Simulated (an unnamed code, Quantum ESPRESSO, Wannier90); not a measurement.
# Ballistic channels from Wannier functions: straight chain of alternating Cu and I, spacing 2.42 Å, part 2 of 5

Aim: a Wannier model and the conductance steps that follow from it, for this wire: straight chain of alternating Cu and I, spacing 2.42 Å.

Quantum ESPRESSO 7.5 and Wannier90 3.1.0; plane-wave DFT, PBEsol, GBRV ultrasoft pseudopotentials; cross-check by the unnamed code with PAW datasets.

So far. Step 2 (Self-consistent run): The run needed 11 iterations to bring the estimated error under 1e-07 Ry.

### 4. Neighbour list from wannier90 -pp

Level of this step: maximally localised Wannier functions and ballistic conductance; plane-wave DFT, PBEsol, GBRV ultrasoft pseudopotentials (Wannier90).

The .win file sets projections and windows: states in the frozen window are kept exactly, the outer window gives room to disentangle.

Contents of wan.win:

```
num_wann = 10
num_bands = 29
num_iter = 200
num_print_cycles = 20
conv_tol = 1e-8
conv_window = 5
guiding_centres = true
dis_num_iter = 1500
dis_conv_tol = 1e-8
dis_win_min = -14.3051
dis_win_max = 5.6949
dis_froz_max = -1.8051
search_shells = 120
fermi_energy = -3.3051

transport = true
transport_mode = bulk
one_dim_axis = z
dist_cutoff = 19.27
dist_cutoff_mode = one_dim
tran_win_min = -4.0
tran_win_max = 2.0
tran_energy_step = 0.02

bands_plot = true
bands_num_points = 96
begin kpoint_path
G 0.0 0.0 0.0 Z 0.0 0.0 0.5
end kpoint_path

begin projections
Cu:s;d
I:s;p
end projections

begin unit_cell_cart
ang
  8.0000000000 0.0000000000 0.0000000000
  0.0000000000 8.0000000000 0.0000000000
  0.0000000000 0.0000000000 4.8432000000
end unit_cell_cart

begin atoms_frac
  Cu 0.0000000000 0.0000000000 0.0000000000
  I  0.0000000000 0.0000000000 0.5000000000
end atoms_frac

mp_grid = 1 1 8
begin kpoints
  0.0 0.0 0.0000000000
  0.0 0.0 0.1250000000
  0.0 0.0 0.2500000000
  0.0 0.0 0.3750000000
  0.0 0.0 0.5000000000
  0.0 0.0 0.6250000000
  0.0 0.0 0.7500000000
  0.0 0.0 0.8750000000
end kpoints
```

Started as:

```bash
$ OMP_NUM_THREADS=1 wannier90.x -pp wan > wan.pp.log
```

The program printed:

```text
+---------------------------------------------------+
             |                                                   |
             |                   WANNIER90                       |
             |                                                   |
             +---------------------------------------------------+
             |                                                   |
             |        Welcome to the Maximally-Localized         |
             |        Generalized Wannier Functions code         |
             |                             |
             |                                                   |
             |                                                   |
             |  Wannier90 Developer Group:                       |
             |    Giovanni Pizzi    (EPFL)                       |
             |    Valerio Vitale    (Cambridge)                  |
             |    David Vanderbilt  (Rutgers University)         |
             |    Nicola Marzari    (EPFL)                       |
             |    Ivo Souza         (Universidad del Pais Vasco) |
             |    Arash A. Mostofi  (Imperial College London)    |
             |    Jonathan R. Yates (University of Oxford)       |
             |                                                   |
             |  For the full list of Wannier90 3.x authors,      |
             |  please check the code documentation and the      |
             |  README on the GitHub page of the code            |
             |                                                   |
             |                                                   |
             |  Please cite                                      |
             |                                                   |
             |  [ref] "Wannier90 as a community code:            |
             |        new features and applications",            |
             |        G. Pizzi et al., J. Phys. Cond. Matt. 32,  |
             |        165902 (2020).                             |
             |            |
             |                                                   |
             |  in any publications arising from the use of      |
             |  this code. For the method please cite            |
             |                                                   |
             |  [ref] "Maximally Localized Generalised Wannier   |
             |         Functions for Composite Energy Bands"     |
             |         N. Marzari and D. Vanderbilt              |
             |         Phys. Rev. B 56 12847 (1997)              |
             |                                                   |
             |  [ref] "Maximally Localized Wannier Functions     |
             |         for Entangled Energy Bands"               |
             |         I. Souza, N. Marzari and D. Vanderbilt    |
             |         Phys. Rev. B 65 035109 (2001)             |
             |                                                   |
             |                                                   |
             | Copyright (c) 1996-2020                           |
             |        The Wannier90 Developer Group and          |
             |        individual contributors                    |
             |                                                   |
             |      Release: 3.1.0        5th March    2020      |
             |                                                   |
             | This program is free software; you can            |
             | redistribute it and/or modify it under the terms  |
             | of the GNU General Public License as published by |
             | the Free Software Foundation; either version 2 of |
             | the License, or (at your option) any later version|
             |                                                   |
             | This program is distributed in the hope that it   |
             | will be useful, but WITHOUT ANY WARRANTY; without |
             | even the implied warranty of MERCHANTABILITY or   |
             | FITNESS FOR A PARTICULAR PURPOSE. See the GNU     |
             | General Public License for more details.          |
             |                                                   |
             | You should have received a copy of the GNU General|
             | Public License along with this program; if not,   |
             | write to the Free Software Foundation, Inc.,      |
             | 675 Mass Ave, Cambridge, MA 02139, USA.           |
             |                                                   |
             +---------------------------------------------------+
[date or host left out]
             +---------------------------------------------------+

 ******************************************************************************
 * -> Using CODATA 2006 constant values                                       *
 *    (                      *
 * -> Using Bohr value from CODATA                                            *
 ******************************************************************************

 Running in serial (with parallel executable)

                                    ------
                                    SYSTEM
                                    ------

                              Lattice Vectors (Ang)
                    a_1     8.000000   0.000000   0.000000
                    a_2     0.000000   8.000000   0.000000
                    a_3     0.000000   0.000000   4.843200

                   Unit Cell Volume:     309.96480  (Ang^3)

                        Reciprocal-Space Vectors (Ang^-1)
                    b_1     0.785398   0.000000   0.000000
                    b_2     0.000000   0.785398   0.000000
                    b_3     0.000000   0.000000   1.297321

 *----------------------------------------------------------------------------*
 |   Site       Fractional Coordinate          Cartesian Coordinate (Ang)     |
 +----------------------------------------------------------------------------+
 | Cu   1   0.00000   0.00000   0.00000   |    0.00000   0.00000   0.00000    |
 | I    1   0.00000   0.00000   0.50000   |    0.00000   0.00000   2.42160    |
 *----------------------------------------------------------------------------*
                                ------------
                                K-POINT GRID
                                ------------

             Grid size =  1 x  1 x  8      Total points =    8

 *---------------------------------- MAIN ------------------------------------*
 |  Number of Wannier Functions               :                10             |
[...]
|  Write on-site energies <0n|H|0n> to file  :                 F             |
 |  Use guiding centre to control phases      :                 T             |
 |  Use phases for initial projections        :                 F             |
 |  Iterations before starting guiding centres:                 0             |
 |  Iterations between using guiding centres  :                 1             |
 *----------------------------------------------------------------------------*
 *------------------------------- DISENTANGLE --------------------------------*
 |  Using band disentanglement                :                 T             |
 |  Total number of iterations                :              1500             |
 |  Mixing ratio                              :             0.500             |
 |  Convergence tolerence                     :         1.000E-08             |
 |  Convergence window                        :                 3             |
 *----------------------------------------------------------------------------*
 *-------------------------------- PLOTTING ----------------------------------*
 |  Plotting interpolated bandstructure       :                 T             |
 |   Number of K-path sections                :                 1             |
 |   Divisions along first K-path section     :                96             |
 |   Output format                            :           gnuplot             |
 |   Output mode                              :               s-k             |
 *----------------------------------------------------------------------------*
 |   K-space path sections:                                                   |
 |    From: G       0.000  0.000  0.000     To: Z       0.000  0.000  0.500   |
 *----------------------------------------------------------------------------*
 *------------------------------- TRANSPORT ----------------------------------*
 |  Transport mode                            :              bulk             |
 |   Hamiltonian from external files          :                 F             |
 |   System extended in                       :                 z             |
 |   Centre of the unit cell to which WF are translated (fract. coords):      |
 |                                       0.000000,    0.000000,    0.000000   |
 |  Fermi energy (eV)                         :            -3.305             |
 *----------------------------------------------------------------------------*

 *---------------------------------- K-MESH ----------------------------------*
 +----------------------------------------------------------------------------+
 |                    Distance to Nearest-Neighbour Shells                    |
 |                    ------------------------------------                    |
 |          Shell             Distance (Ang^-1)          Multiplicity         |
 |          -----             -----------------          ------------         |
 |             1                   0.162165                      2            |
 |             2                   0.324330                      2            |
 |             3                   0.486495                      2            |
 |             4                   0.648661                      2            |
 |             5                   0.785398                      4            |
 |             6                   0.801965                      8            |
 |             7                   0.810826                      2            |
 |             8                   0.849730                      8            |
 |             9                   0.923866                      8            |
 |            10                   0.972991                      2            |
 |            11                   1.018632                      8            |
 |            12                   1.110721                      4            |
 |            13                   1.122496                      8            |
 |            14                   1.128844                      8            |
 |            15                   1.135156                      2            |
 |            16                   1.157104                      8            |
[...]
|           113                   2.849000                      8            |
 |           114                   2.850306                     16            |
 |           115                   2.860316                      8            |
 |           116                   2.866502                      8            |
 |           117                   2.870290                     16            |
 |           118                   2.873279                     16            |
 |           119                   2.880730                     16            |
 |           120                   2.895573                      8            |
 +----------------------------------------------------------------------------+
 | The b-vectors are chosen automatically                                     |
 | The following shells are used:   1,  5                                     |
 +----------------------------------------------------------------------------+
 |                        Shell   # Nearest-Neighbours                        |
 |                        -----   --------------------                        |
 |                          1               2                                 |
 |                          5               4                                 |
 +----------------------------------------------------------------------------+
 | Completeness relation is fully satisfied [Eq. (B1), PRB 56, 12847 (1997)]  |
 +----------------------------------------------------------------------------+
 |                  b_k Vectors (Ang^-1) and Weights (Ang^2)                  |
 |                  ----------------------------------------                  |
 |            No.         b_k(x)      b_k(y)      b_k(z)        w_b           |
 |            ---        --------------------------------     --------        |
 |             1         0.000000    0.000000    0.162165    19.013193        |
 |             2         0.000000    0.000000   -0.162165    19.013193        |
 |             3         0.785398    0.000000    0.000000     0.810569        |
 |             4         0.000000    0.785398    0.000000     0.810569        |
 |             5         0.000000   -0.785398    0.000000     0.810569        |
 |             6        -0.785398    0.000000    0.000000     0.810569        |
 +----------------------------------------------------------------------------+
 |                           b_k Directions (Ang^-1)                          |
 |                           -----------------------                          |
 |            No.           x           y           z                         |
 |            ---        --------------------------------                     |
 |             1         0.000000    0.000000    0.162165                     |
 |             2         0.785398    0.000000    0.000000                     |
 |             3         0.000000    0.785398    0.000000                     |
 +----------------------------------------------------------------------------+

 *============================================================================*

 Starting a new Wannier90 calculation ...

 Exiting... wan.nnkp written.
```

### 5. Overlaps and projections

pw2wannier90.x computes the overlaps between neighbouring k-points and the projections.

Contents of wan.p2w.in:

```
&inputpp
  prefix = 'nscf'
  outdir = './out'
  seedname = 'wan'
  write_mmn = .true.
  write_amn = .true.
  write_unk = .false.
/
```

Started as:

```bash
$ OMP_NUM_THREADS=1 mpirun -n 2 pw2wannier90.x -in wan.p2w.in > wan.p2w.out
```

The program printed:

```text
[banner, memory and clock lines left out]
Program PW2WANNIER v.7.5 starts

          URL

     Reading nscf_save data

     ./out/nscf.save/

     IMPORTANT: XC functional enforced from input :
     Exchange-correlation= PBESOL
                           (   1   4  10   8   0   0   0)
     Any further DFT definition will be discarded
     Please, verify this is what you really want

     Check: negative core charge=   -0.000002

     negative rho (up, down):  1.201E-05 0.000E+00
     Reading collected, re-writing distributed wavefunctions

      Spin CASE ( default = unpolarized )

  Wannier mode is: standalone

  -----------------
  *** Reading nnkp
  -----------------

  Checking info from wannier.nnkp file

  - Real lattice is ok
  - Reciprocal lattice is ok
  - K-points are ok
  - Number of wannier functions is ok ( 10)
  - All guiding functions are given

  Projections:
    0.000000    0.000000    0.000000  0  1  1    1.000000
    0.000000    0.000000    0.000000  2  1  1    1.000000
    0.000000    0.000000    0.000000  2  2  1    1.000000
    0.000000    0.000000    0.000000  2  3  1    1.000000
    0.000000    0.000000    0.000000  2  4  1    1.000000
    0.000000    0.000000    0.000000  2  5  1    1.000000
    0.000000    0.000000    0.302700  0  1  1    1.000000
    0.000000    0.000000    0.302700  1  1  1    1.000000
    0.000000    0.000000    0.302700  1  2  1    1.000000
    0.000000    0.000000    0.302700  1  3  1    1.000000

  Reading data about k-point neighbours

  All neighbours are found

  Opening pp-files

  *** Compute  A projections

  Number of local k points =        8
       1       2       3       4       5       6       7       8
  AMN calculated

  ---------------
  *** Compute  M
  ---------------

  Number of local k points =        8
       1       2       3       4       5       6       7       8
  MMN calculated

  *** Orbital terms are not computed

  *** SHC terms are not computed

  ----------------
  *** Write bands
  ----------------

  *** Plot info is not printed

  *** Parity info is not printed

  ------------
  *** Stop pp
  ------------

     Internal routines:
```

(Continued in part 3 of 5.)

[Logs are printed without paths, hosts, clocks, repeated set-up lines and the standing remarks that a program may print on its own settings, such as how far it seeks lower states.]

[Hosts, paths, dates, database ids (printed as entryN), source tags and the programs' standing remarks are cut or masked in the printed files.]

[Maps of the electrostatic potential energy from the unnamed code leave out the sawtooth potential of an applied field or a dipole correction, so their vacuum need not be flat; planar profiles and work functions include it.]
